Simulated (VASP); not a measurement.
# ZnO (zincite) (P6_3mc) in VASP: elastic constants with LDA

Aim: the elastic constants of ZnO (zincite) with LDA.

All numbers are computed with VASP 6.6.1; they aren't measurements. Logs are shortened: lines on timing, memory, paths and dates and some standing lists are left out, and cuts for length are marked.

**1. The crystal as given**

Symmetry: P6_3mc, No. 186, hexagonal system. The conventional cell has a = 3.187 Å, b = 3.187 Å, c = 5.153 Å, α = 90.00°, β = 90.00°, γ = 120.00°. Zn (site symmetry 3m) is surrounded by 4 O at 1.94 to 1.95 Å. O (site symmetry 3m) has 4 Zn at 1.94 to 1.95 Å as nearest neighbours.

**2. Elastic constants, LDA**

INCAR

```
SYSTEM = ZnO
ALGO = Normal ; EDIFF = 1E-8
ENCUT = 600 ; IBRION = 6
ISIF = 3 ; ISMEAR = 0
LASPH = .True. ; LCHARG = .False.
LREAL = .False. ; LWAVE = .False.
NBANDS = 26 ; NELM = 60
NFREE = 2 ; NSW = 1
POTIM = 0.015 ; PREC = Accurate
SIGMA = 0.01
```

KPOINTS

```
k-points
0
Gamma
  9 9 6
  0 0 0
```

POSCAR

```
ZnO
1.0
    3.1868890943      0.0000000000      0.0000000000
   -1.5934445472      2.7599269147      0.0000000000
    0.0000000000      0.0000000000      5.1527079247
Zn O
2 2
Direct
    0.3333333333      0.6666666667      0.5003164210
    0.6666666667      0.3333333333      0.0003164210
    0.6666666667      0.3333333333      0.3786935790
    0.3333333333      0.6666666667      0.8786935790
```

Potentials or basis: VASP PAW LDA potentials, release 64 (Zn, O).

Command:

```console
cat potpaw_LDA.64/Zn/POTCAR potpaw_LDA.64/O/POTCAR > POTCAR
mpirun -np 1 vasp_std > vasp.out
```

OUTCAR:

```text
SYSTEM = ZnO
   EDIFF = 1E-8
   ENCUT = 600
   IBRION = 6
   ISIF = 3
   ISMEAR = 0
   LASPH = .True.
   LREAL = .False.
   NELM = 60
   NFREE = 2
   NSW = 1
   POTIM = 0.015
   PREC = Accurate

 ion  position               nearest neighbor table
   1  0.333  0.667  0.500-   3 1.94   3 1.94   3 1.94   4 1.95
   2  0.667  0.333  0.000-   4 1.94   4 1.94   4 1.94   3 1.95
   3  0.667  0.333  0.379-   1 1.94   1 1.94   1 1.94   2 1.95
   4  0.333  0.667  0.879-   2 1.94   2 1.94   2 1.94   1 1.95

  LATTYP: Found a hexagonal cell.
 ALAT       =     3.1868890943
 C/A-ratio  =     1.6168456988

  Lattice vectors:

 A1 = (   3.1868890943,   0.0000000000,   0.0000000000)
 A2 = (  -1.5934445472,   2.7599269147,   0.0000000000)
 A3 = (   0.0000000000,   0.0000000000,   5.1527079247)

Analysis of symmetry for initial positions (statically):
=====================================================================
 Subroutine PRICEL returns:
 Original cell was already a primitive cell.

 Routine SETGRP: Setting up the symmetry group for a
 hexagonal supercell.

 Subroutine GETGRP returns: Found 12 space group operations
 (whereof  6 operations were pure point group operations)
 out of a pool of 24 trial point group operations.

The static configuration has the point symmetry C_3v.
 The point group associated with its full space group is C_6v.

Analysis of symmetry for dynamics (positions and initial velocities):
=====================================================================
 Subroutine PRICEL returns:
 Original cell was already a primitive cell.

 Routine SETGRP: Setting up the symmetry group for a
 hexagonal supercell.

 Subroutine GETGRP returns: Found 12 space group operations
 (whereof  6 operations were pure point group operations)
 out of a pool of 24 trial point group operations.

The dynamic configuration has the point symmetry C_3v.
 The point group associated with its full space group is C_6v.

 Subroutine INISYM returns: Found 12 space group operations
 (whereof  6 operations are pure point group operations),
 and found     1 'primitive' translations

----------------------------------------------------------------------------------------

                                     Primitive cell

  volume of cell :      45.3211

  direct lattice vectors                    reciprocal lattice vectors
     3.186889094  0.000000000  0.000000000     0.313785629  0.181164218  0.000000000
    -1.593444547  2.759926915  0.000000000     0.000000000  0.362328435  0.000000000
     0.000000000  0.000000000  5.152707925     0.000000000  0.000000000  0.194072712

  length of vectors
     3.186889094  3.186889094  5.152707925     0.362328435  0.362328435  0.194072712

  position of ions in fractional coordinates (direct lattice)
     0.333333333  0.666666667  0.500316421
     0.666666667  0.333333333  0.000316421
     0.666666667  0.333333333  0.378693579
     0.333333333  0.666666667  0.878693579

  ion indices of the primitive-cell ions
   primitive index   ion index
                 1           1
[... 121 lines left out ...]
  ext. energy  EPLUGINS =         0.00000000
  ---------------------------------------------------
  free energy    TOTEN  =       -21.16159121 eV

  energy without entropy =      -21.16159121  energy(sigma->0) =      -21.16159121

------------------------ aborting loop because EDIFF is reached ----------------------------------------

  FORCE on cell =-STRESS in cart. coord.  units (eV):
  Direction    XX          YY          ZZ          XY          YZ          ZX
  --------------------------------------------------------------------------------------
  -------------------------------------------------------------------------------------
  Total        0.3086603      0.3086603      0.3096398     -0.0000000      0.0000000      0.0000000
  in kB       10.9116716     10.9116716     10.9462973     -0.0000000      0.0000000      0.0000000
  external PRESSURE =      10.9232135 kB  Pullay stress =       0.0000000 kB
[... 95 lines left out ...]
  FREE ENERGIE OF THE ION-ELECTRON SYSTEM (eV)
  ---------------------------------------------------
  free  energy   TOTEN  =       -21.1467096474 eV

  energy  without entropy=      -21.1467096474  energy(sigma->0) =      -21.14670965

[... ionic steps 4 to 18 ...]

--------------------------------------- Ionic step       19  -------------------------------------------

 number of electron      35.9999996 magnetization

------------------------ aborting loop because EDIFF is reached ----------------------------------------
[... 71 lines left out ...]
--------------------------------------- Ionic step       21  -------------------------------------------

 number of electron      35.9999999 magnetization

 Free energy of the ion-electron system (eV)
  ---------------------------------------------------
  ext. energy  EPLUGINS =         0.00000000
  ---------------------------------------------------
  free energy    TOTEN  =       -21.16011534 eV

  energy without entropy =      -21.16011534  energy(sigma->0) =      -21.16011534

 E-fermi :   1.4921     XC(G=0): -11.7259

 val. band max:        1.3475630157   @ k =   0.0000   0.0000   0.0000
 cond. band min:       2.1586233259   @ k =   0.0000   0.0000   0.0000
 fundamental gap:      0.8110603102
 Fermi energy:         1.4921158418

 k-point     1 :       0.0000    0.0000    0.0000
  band No.  band energies     occupation
      1     -16.8748      2.00000
      2     -16.0301      2.00000
      3      -4.7883      2.00000
      4      -4.6745      2.00000
      5      -4.6745      2.00000
      6      -4.6593      2.00000
[... 685 lines left out ...]
     25      14.7362      0.00000
     26      16.0263      0.00000

 [... further k-points ...]

------------------------ aborting loop because EDIFF is reached ----------------------------------------

  FORCE on cell =-STRESS in cart. coord.  units (eV):
  Direction    XX          YY          ZZ          XY          YZ          ZX
  --------------------------------------------------------------------------------------
  -------------------------------------------------------------------------------------
  Total        0.2299683      0.2299683      0.4765774     -0.0000000     -0.0000000      0.0000000
  in kB        8.1297742      8.1297742     16.8478298     -0.0000000     -0.0000000      0.0000000
  external PRESSURE =      11.0357927 kB  Pullay stress =       0.0000000 kB
[... 19 lines left out ...]
  FREE ENERGIE OF THE ION-ELECTRON SYSTEM (eV)
  ---------------------------------------------------
  free  energy   TOTEN  =       -21.1601153395 eV

  energy  without entropy=      -21.1601153395  energy(sigma->0) =      -21.16011534

 INTERNAL STRAIN TENSORS FROM STRAINED CELLS
 ============================================

 INTERNAL STRAIN TENSOR FOR ION    1 for displacements in x,y,z  (eV/Angst):
          X           Y           Z          XY          YZ          ZX
  --------------------------------------------------------------------------------
  x     0.00000    -0.00000     0.00000    -8.28986     0.00000    -5.29966
  y    -8.32452     8.34961     0.00000    -0.00006    -5.29598    -0.00008
  z    -5.39025    -5.39603    10.53933     0.00013    -0.00078    -0.00002

 INTERNAL STRAIN TENSORS FROM DISPLACED ATOMS
 ============================================

 INTERNAL STRAIN TENSOR FOR ION    1 for displacements in x,y,z  (eV/Angst):
          X           Y           Z          XY          YZ          ZX
  --------------------------------------------------------------------------------
  x     0.00000    -0.00000     0.00000    -8.29854     0.00000    -5.29349
  y    -8.29854     8.29854     0.00000    -0.00000    -5.29349     0.00000
  z    -5.35843    -5.35843    10.48521     0.00000     0.00000     0.00000

 INTERNAL STRAIN TENSOR FOR ION    4 for displacements in x,y,z  (eV/Angst):
          X           Y           Z          XY          YZ          ZX
  --------------------------------------------------------------------------------
  x     0.00000    -0.00000     0.00000    -9.29462    -0.00000     5.30254
  y    -9.29462     9.29462     0.00000    -0.00000     5.30254    -0.00000
  z     5.38697     5.38697   -10.47852    -0.00000    -0.00000    -0.00000

 Eigenvectors and eigenvalues of the dynamical matrix
 ----------------------------------------------------

   1 f  =   16.832307 THz   105.760505 2PiTHz  561.465332 cm-1    69.612798 meV
             X         Y         Z           dx          dy          dz
     -0.000000  1.839951  2.577984    -0.000000    0.000000   -0.100900
      1.593445  0.919976  0.001630     0.000000   -0.000000    0.100900
      1.593445  0.919976  1.951297     0.000000   -0.000000   -0.699871
     -0.000000  1.839951  4.527651    -0.000000    0.000000    0.699871
[... 71 lines left out ...]
  12 f/i=    0.003023 THz     0.018995 2PiTHz    0.100840 cm-1     0.012503 meV
             X         Y         Z           dx          dy          dz
     -0.000000  1.839951  2.577984     0.000000    0.000000    0.633726
      1.593445  0.919976  0.001630     0.000000    0.000000    0.633726
      1.593445  0.919976  1.951297     0.000000    0.000000    0.313675
     -0.000000  1.839951  4.527651     0.000000    0.000000    0.313675

--------------------------------------------------------------------------------------------------------

 ELASTIC MODULI CONTR FROM IONIC RELAXATION (kBar)
 Direction    XX          YY          ZZ          XY          YZ          ZX
 --------------------------------------------------------------------------------
 XX        -876.2849    341.3438    521.8216      0.0000     -0.0000      0.0000
 YY         341.3438   -876.2849    521.8216      0.0000      0.0000     -0.0000
 ZZ         521.8216    521.8216  -1018.0479     -0.0000      0.0000      0.0000
 XY           0.0000      0.0000     -0.0000   -608.8143      0.0000     -0.0000
 YZ          -0.0000     -0.0000      0.0000     -0.0000   -237.9265      0.0000
 ZX          -0.0000      0.0000      0.0000     -0.0000      0.0000   -237.9265
 --------------------------------------------------------------------------------

 TOTAL ELASTIC MODULI (kBar)
 Direction    XX          YY          ZZ          XY          YZ          ZX
 --------------------------------------------------------------------------------
 XX        2218.9871   1427.7116   1280.3849     -0.0000     -0.0000      0.0000
 YY        1427.7116   2218.9871   1280.3849     -0.0000      0.0000     -0.0000
 ZZ        1280.3849   1280.3849   2409.2674     -0.0000      0.0000      0.0000
 XY          -0.0000     -0.0000     -0.0000    395.6378      0.0000     -0.0000
 YZ          -0.0000     -0.0000      0.0000     -0.0000    364.1758     -0.0000
 ZX          -0.0000      0.0000      0.0000     -0.0000     -0.0000    364.1758
 --------------------------------------------------------------------------------
```

Wall time 28 min (1 thread of AMD EPYC 9R45 (Zen 5), shared host); peak memory 0.51 GiB.

Results:

* Voigt bulk modulus: 166 GPa
* Highest phonon frequency at Γ, LO-TO splitting left out: 561 cm⁻¹

Phonon frequencies in cm⁻¹ (negative: imaginary):
```csv
q point,frequencies
"(0.000, 0.000, 0.000)",0 0 0 89 89 264 402 420 420 453 453 561
```

Elastic tensor in Voigt notation (GPa, in the Cartesian axes of the cell as first typed):
```
223 144 129   0   0   0
144 223 129   0   0   0
129 129 242   0   0   0
  0   0   0  36   0   0
  0   0   0   0  36   0
  0   0   0   0   0  40
```

Clamped-ion elastic tensor (GPa):
```
311 110  77   0   0   0
110 311  77   0   0   0
 77  77 344   0   0   0
  0   0   0  60   0   0
  0   0   0   0  60   0
  0   0   0   0   0 100
```

Note on the elastic constants: the cell is under a pressure of 1.1 GPa, the mean of the first three numbers on the first "in kB" line of OUTCAR. VASP's IBRION = 6 tables leave the pressure out of the nine constants of the upper-left block (C11, C12, …, C33). This is a convention, and it matters only for a stressed cell: the moduli and the test of stability need the slopes of stress against strain, which include it. So 1.1 GPa was added to those nine, and the others, such as C44, are unchanged. That makes C11 223 GPa in place of 222, and the Voigt bulk modulus 166 GPa in place of 165. The table in the OUTCAR excerpt is as VASP printed it.

Caveat: the cell is under stress, which shifts elastic constants.
